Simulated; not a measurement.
Level of theory: DFT PBE, scalar-relativistic, plane waves, PAW. Cutoff 420 eV, Γ-centred meshes of about 0.25 Å⁻¹ or finer for metals and 0.3 Å⁻¹ for insulators (2π included), Gaussian smearing. No spin polarisation.

These are static total energies at zero pressure.

Two forms of SiP7 were relaxed alike.

A. Space group P-3m1 (No. 164), trigonal, a = 6.716 Å, c = 8.924 Å. Si is surrounded by 3 P at 2.32 Å and 1 Si at 2.76 Å; P on a site of symmetry m is surrounded by 3 P at 2.25–2.29 Å; P on a second site of symmetry m has 2 P at 2.25 Å and 1 Si at 2.32 Å; P on a site of symmetry 3m has 3 P at 2.29 Å.

B. Space group Fmmm (No. 69), orthorhombic, a = 4.937 Å, b = 6.952 Å, c = 13.811 Å. Si has 6 P at 2.44–2.47 Å; P on a site of symmetry m is surrounded by 5 P at 2.42–2.47 Å and 1 Si at 2.44 Å; P on a site of symmetry mm2 is surrounded by 6 P at 2.42–2.47 Å; P on a site of symmetry mmm is surrounded by 4 P at 2.46 Å and 2 Si at 2.47 Å.

**Question.** Which is lower in energy, and by how much?

**Answer.** They are level within the accuracy (6 meV/atom apart, with A the lower in these runs). A has space group P-3m1 (No. 164), 21.8 Å³/atom and no gap on its mesh; B has space group Fmmm (No. 69), 14.8 Å³/atom and no gap. Counting P atoms around Si (those within 1.25 times the shortest such distance or 1.15 times the sum of covalent radii), A has Si 3 and B has Si 6. A holds P–P nets (shortest 2.25 Å); B holds P–P bonds in all directions (shortest 2.42 Å). Even the lower one lies +0.08 eV/atom against the reference forms of the elements (uncorrected), so neither is stable at this level. Both come from trial cells of a structure search, whose lowest cell (R3m, 16.6 Å³/atom) lies 48 meV/atom below the lower of the two.

The k mesh leaves some 4 meV/atom of noise in the energy of each metallic cell. Weakly bound directions are ill-defined at this level, which has no dispersion term (P-3m1), and this can change margins and order among such cells. In Fmmm an odd number of electrons in the primitive cell allows no gap without spin; a larger cell or a magnetic state could open one. With atoms moved at random, B came back. A had no clear such test and can be a saddle point. Some candidate types were left out of the draw beforehand, so a known form may be missing.

The near-degeneracy conceals two very different ways of bonding. In A, the P–P distances are close to those of ordinary single bonds, as expected for phosphorus that forms three bonds and keeps a lone pair. Silicon fits this network less well: three bonds to P leave it one electron short of an octet, and the Si–Si contact at 2.76 Å is too long for a full single bond. That weak pairing probably costs A much of the advantage of its open network, and may also explain why no gap appears despite a nearly electron-precise count.

B resembles the simple cubic form that phosphorus adopts under pressure. Six neighbours are more than two-centre bonds can serve, so the bonding electrons are spread over longer, weaker contacts, which suits a metal. Its much smaller volume means that compression should favour B over A, though this doesn't make B the preferred form at any pressure, since the R3m cell and decomposition into the elements also compete.

Time and hardware: 3 of the runs behind this (PBE cell relaxation; inputs of 8 to 16 atoms) took 84 s to 6.2 min of wall time each, on one thread of Intel Xeon at 2.7 GHz. Launch command: `dft run input.yaml --threads 1 --pin off --max-ram 2560MiB --backend cpu --events-out ev --progress --plain --runs-dir out`. The hosts were shared, so the times are rough. The program was a development build.
